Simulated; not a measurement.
**Structure search: one Y₅F candidate**

These are results of DFT PBE, scalar-relativistic, plane waves, PAW, not measurements. Cutoff 420 eV, Gaussian smearing, Γ-centred meshes. Cell and atoms relax first on a coarse mesh, the cell is then made exact in the group found at 0.06 to 0.08 Å, and last on a converged mesh; the steps can't lower the symmetry of their start. A test start found moments, so the last steps have collinear spin.

The guess for Y₅F was proposed by analogy with related compounds (P3m1, No. 156). Its size is a guess.

```yaml
crystal:
  lattice:
    - [3.64436, 0.00000, 0.00000]
    - [-1.82218, 3.15611, 0.00000]
    - [0.00000, 0.00000, 14.57745]
  atoms:
    - { symbol: Y, position: [0.66667, 0.33333, 0.40700] }
    - { symbol: Y, position: [0.00000, 0.00000, 0.60400] }
    - { symbol: Y, position: [0.00000, 0.00000, 0.00000] }
    - { symbol: Y, position: [0.33333, 0.66667, 0.20900] }
    - { symbol: Y, position: [0.33333, 0.66667, 0.80200] }
    - { symbol: F, position: [0.00000, 0.00000, 0.15400] }
```

Energies over the elements count from the elements' standard structures at the same level (F₂ as a molecule), with no fitted energy shifts.

Problem. Which structure results?

Solution. The symmetry stays P3m1 (No. 156). The volume per atom grows by 3.2 %, from 27.9 to 28.8 Å³. The shortest distance goes from 2.24 Å (Y–F) to 2.27 Å (Y–F). Conventional cell: a = 3.634 Å, c = 15.121 Å. Y on its first site has 12 Y at 3.51–3.63 Å; around Y on its second site lie 12 Y at 3.57–3.63 Å; around Y on its third site lie 1 F at 2.27 Å, 9 Y at 3.59–3.63 Å and 3 Y at 4.13 Å; around Y on its fourth site lie 3 F at 2.46 Å, 9 Y at 3.51–3.63 Å and 3 Y at 4.13 Å; around F lie 1 Y at 2.27 Å and 3 Y at 2.46 Å; 1 more site not described.

```
Y F
1.0
     3.63430    0.00000    0.00000
    -1.81715    3.14740    0.00000
     0.00000    0.00000   15.12054
Y F
5 1
Direct
  0.66667 0.33333 0.41290
  0.00000 0.00000 0.60674
  0.00000 0.00000 0.99081
  0.33333 0.66667 0.22642
  0.33333 0.66667 0.79810
  0.00000 0.00000 0.14103
```

Problem. Give its energy and gap.

Solution. The energy over the elements is −0.77 eV/atom, the gap on the 12×12×2 mesh of the 6-atom cell is 0 eV (a metal) and the net moment per atom is 0.16 μB. The moment by site is Y 0.1, 0.3 μB.

The last run used collinear spin and Gaussian smearing of 0.10 eV. The magnetic state reached may not be the lowest. A structure relaxed within its symmetry needn't be a true minimum. Another cell of the same search, in P-1, lies 57 meV/atom lower, so this cell isn't the stable form at this level. Site moments count only spheres around the atoms; the net moment includes the space between them.

Wall-clock times, where recorded: PBE single point (6 atoms), 7.5 s on one thread; PBE cell relaxation (3 runs, 6 to 24 atoms), 14 s to 2.4 min each on 1 to 4 threads. They ran on AMD EPYC 9R45 (Zen 5). Launch command of the longest: `dft run input.yaml --threads 4 --pin off --max-ram 10240MiB --backend cpu --events-out ev --progress --plain --runs-dir out`. This isn't a like-for-like benchmark. The hosts were shared, and the program was a development build.
